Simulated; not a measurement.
A 10-atom cell of Ga3BO6 built on β-Ga2O3 (relaxed group Cm) at its r2SCAN geometry, run at 2 levels of theory. Spin-unpolarised throughout. Whether this structure exists isn't addressed.

The r2SCAN input:
```yaml
crystal:
  lattice:
    - [6.0626658073, -1.45480945, 0.1787124624]
    - [6.0626658073, 1.45480945, 0.1787124624]
    - [-1.2030557983, 0.0, 5.2851972129]
  atoms:
    - { symbol: Ga, position: [0.6474998642, 0.6474998642, 0.3126476202] }
    - { symbol: Ga, position: [0.3463439246, 0.3463439246, 0.6894097551] }
    - { symbol: Ga, position: [0.0863463847, 0.0863463847, 0.7968106317] }
    - { symbol: B, position: [0.9046176641, 0.9046176641, 0.2041694996] }
    - { symbol: O, position: [0.4783897712, 0.4783897712, 0.2382593276] }
    - { symbol: O, position: [0.5024078984, 0.5024078984, 0.7299930962] }
    - { symbol: O, position: [0.1818403097, 0.1818403097, 0.5721311937] }
    - { symbol: O, position: [0.8396569543, 0.8396569543, 0.409049684] }
    - { symbol: O, position: [0.8483161302, 0.8483161302, 0.9388930899] }
    - { symbol: O, position: [0.1645810986, 0.1645810986, 0.108636102] }
kpoints:
  mp_grid: { grid: [10, 10, 6] }
  band_path:
    path:
      - [0.0, 0.0, 0.0]
      - [-0.2649401634, 0.2649401634, 0.0]
      - [-0.7350598366, -0.2649401634, 0.0]
      - [-0.5, -0.5, 0.0]
      - [-0.5, -0.5, 0.5]
      - [-0.7415170114, -0.2584829886, 0.5]
      - [-0.2584829886, 0.2584829886, 0.5]
      - [0.0, 0.0, 0.5]
      - [-0.5, 0.0, 0.5]
      - [0.385417, -0.385417, 0.0]
    npoints: 1
hamiltonian:
  xc: r2scan
scf:
  occupations: { method: fixed }
  n_extra_bands: 6
output:
  forces: true
  stress: true
  eigenvalues: true
  write_density: true
  write_potential: true
  elf: true
  volumetric_format: npy
```

Main results, then, where recorded, the levels near the gap in eV from the Fermi energy (columns number the bands from 0), one row a point of the path (Γ, C, C₂, Y₂, M₂, D, D₂, A, L₂, C₂–Y₂ (0.51)):
```
Crystal: 10 atoms, lattice volume = 93.857 Å³
Symmetry: 2 space group operations
Space group: Cm (ITA 8)
```
```
Basis set: ecut = 500 eV, 2397 PW (Γ), FFT grids on a1−a2, a2, a3
Bands: 45, of which v1, the nominal top of the filled ones, is band 39 counted from 1 (38 counted from 0)
k-points: 172 of 600 (time reversal used)
Free energy (F): -14943.581404 eV
Fermi energy:    8.421764 eV
--- Forces (eV/Å), atoms counted from 1 ---
  atom   1  Ga      0.00001      0.00000      0.00079
  atom   2  Ga    -0.00043      0.00000    -0.00202
  atom   3  Ga    -0.00067      0.00000    -0.00001
  atom   4  B       0.00142      0.00000      0.00148
  atom   5  O       0.00107      0.00000    -0.00060
  atom   6  O     -0.00089      0.00000      0.00013
  atom   7  O     -0.00041      0.00000    -0.00065
  atom   8  O     -0.00038      0.00000      0.00047
  atom   9  O     -0.00036      0.00000      0.00014
  atom  10  O       0.00067      0.00000      0.00022
--- Stress (GPa, compression-positive) ---
        0.020379       0.000000       0.001181
        0.000000       0.017238       0.000000
        0.001181       0.000000       0.035503
  P = ⅓ Tr σ = 0.0244 GPa (0.244 kbar)
```
```tsv
band_34	band_35	band_36	band_37	band_38	band_39	band_40	band_41
-1.121	-0.852	-0.807	-0.739	-0.061	3.260	6.065	6.821
-1.612	-1.376	-1.154	-1.089	-0.060	5.687	6.933	7.899
-1.612	-1.376	-1.154	-1.089	-0.060	5.687	6.933	7.899
-1.631	-1.215	-0.941	-0.829	-0.082	4.649	5.670	6.153
-1.469	-1.316	-0.962	-0.678	-0.375	5.472	5.908	6.451
-1.960	-1.749	-1.376	-1.269	-0.669	6.984	7.208	8.545
-1.960	-1.749	-1.376	-1.269	-0.669	6.984	7.208	8.545
-1.893	-1.205	-0.817	-0.621	-0.542	5.155	5.673	6.970
-1.944	-1.722	-1.475	-1.224	-0.661	6.946	7.203	8.602
-1.630	-1.075	-1.057	-0.842	0.001	5.680	6.083	7.498
```

With r2SCAN the valence top lies at C₂–Y₂ (0.51 of the way from C₂) and the conduction bottom at Γ, 3.26 eV higher; the smallest vertical gap, at Γ, is 3.32 eV.

Question: In the first input these blocks are replaced (the band path and keys that only write files left aside):
```yaml
kpoints:
  mp_grid: { grid: [6, 6, 4] }
hamiltonian:
  xc: hse06
```
What comes out?

Answer:
```
Basis set: ecut = 420 eV, 1837 PW (Γ), FFT grids on a1−a2, a2, a3
Bands: 45, of which v1, the nominal top of the filled ones, is band 39 counted from 1 (38 counted from 0)
k-points: 47 of 144 (time reversal used)
Exchange kernel: α = 0.2500, screened, ω = 0.2079 Å⁻¹, Wigner–Seitz truncation, v(0) = 1044.7154 eV·Å³, q-mesh 6×6×4
hybrid outer 1: dexx = +4.270e-2 eV, tail = 1.60e-4 eV
hybrid outer 2: dexx = +2.516e-6 eV, tail = 5.60e-8 eV, Δε = 2.60e-3 eV, ΔF = 1.07e-2 eV/Å
hybrid outer 3: dexx = +1.741e-9 eV, tail = 8.79e-10 eV, Δε = 7.21e-5 eV, ΔF = 6.83e-5 eV/Å
Free energy (F): -14913.509135 eV
Fermi energy:    7.497041 eV
--- Forces (eV/Å), atoms counted from 1 ---
  atom   1  Ga      0.02367      0.00000    -0.04148
  atom   2  Ga      0.02504      0.00000      0.01629
  atom   3  Ga    -0.03389      0.00000      0.00345
  atom   4  B       0.01296      0.00000      0.00199
  atom   5  O     -0.13401      0.00000    -0.02041
  atom   6  O       0.05440      0.00000      0.02854
  atom   7  O     -0.00794      0.00000    -0.02758
  atom   8  O       0.08784      0.00000    -0.06185
  atom   9  O       0.06921      0.00000      0.07538
  atom  10  O     -0.09730      0.00000      0.02568
--- Stress (GPa, compression-positive) ---
       -0.096175       0.000000       0.082297
        0.000000      -0.442850       0.000000
        0.082298       0.000000      -0.497974
  P = ⅓ Tr σ = -0.3457 GPa (-3.457 kbar)
```
```tsv
band_34	band_35	band_36	band_37	band_38	band_39	band_40	band_41
-0.956	-0.779	-0.686	-0.632	-0.060	4.500	7.325	8.117
-1.522	-1.308	-1.051	-1.018	-0.085	6.965	8.225	9.119
-1.522	-1.308	-1.051	-1.018	-0.085	6.965	8.225	9.119
-1.533	-1.054	-0.883	-0.715	-0.090	5.906	6.931	7.429
-1.367	-1.222	-0.890	-0.510	-0.373	6.740	7.234	7.691
-1.984	-1.711	-1.339	-1.210	-0.698	8.338	8.578	9.849
-1.984	-1.711	-1.339	-1.210	-0.698	8.338	8.578	9.849
-1.811	-1.088	-0.733	-0.540	-0.447	6.423	6.972	8.259
-1.978	-1.690	-1.447	-1.160	-0.690	8.297	8.573	9.892
-1.570	-1.003	-0.943	-0.732	-0.002	6.974	7.402	8.863
```
With HSE06 the valence top lies at Γ–V₂ (0.33 of the way from Γ) and the conduction bottom at Γ, 4.50 eV higher; the smallest vertical gap, at Γ, is 4.56 eV. The mean stress, -0.3 GPa, is small, and the program warns that its thresholds are loose for a hybrid's stress.

The hybrids run on coarser meshes, which limits their stresses and small splittings of levels.

Totals of different functionals can't be compared.

Spin-orbit coupling is left out.

Cost: 5 timed runs behind this (inputs of 10 atoms) needed 7.1 s to 2.3 min of wall time each (median 50 s), on 4 threads of AMD EPYC 9R45 (Zen 5). Among them: r2SCAN single point, 16 s; r2SCAN relaxation, 50 s; HSE06 single point, 2.3 min. Launch command: `dft run input.yaml --threads 4 --pin off --max-ram 6451MiB --backend cpu --events-out ev --progress --plain --runs-dir out`. This isn't a like-for-like benchmark. The hosts were shared, and the program was a development build.
